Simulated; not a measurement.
## Structure optimisation: germanium, hcp

Theory: DFT, PBEsol, plane waves (420 eV) with PAW, scalar-relativistic. (PAW data from PBE, frozen cores regenerated.)

k-point mesh 12×12×7, Fermi-Dirac smearing 0.1 eV, no spin polarisation. Cell and atoms relax.

Starting structure:

```yaml
crystal:
  lattice:
    - [3.00765, 0.00000, 0.00000]
    - [-1.50383, 2.60470, 0.00000]
    - [0.00000, 0.00000, 4.91150]
  atoms:
    - { symbol: Ge, position: [0.33333, 0.66667, 0.25000] }
    - { symbol: Ge, position: [0.66667, 0.33333, 0.75000] }
```

Question: The pressure at the start is -3.3 GPa. By how much does the volume change?

Answer: From 19.24 to 18.35 Å³ per atom, -4.6 %. The final cell has a = 3.010 Å, c = 4.678 Å (c/a = 1.554).

Question: How much energy does the relaxation gain?

Answer: 17.3 meV per atom.

The PBEsol relaxation behind this (2 atoms in its input) needed 6.6 s of wall time on 2 threads of Arm Neoverse V2. The host was shared, so the time is rough. The program was a development build.
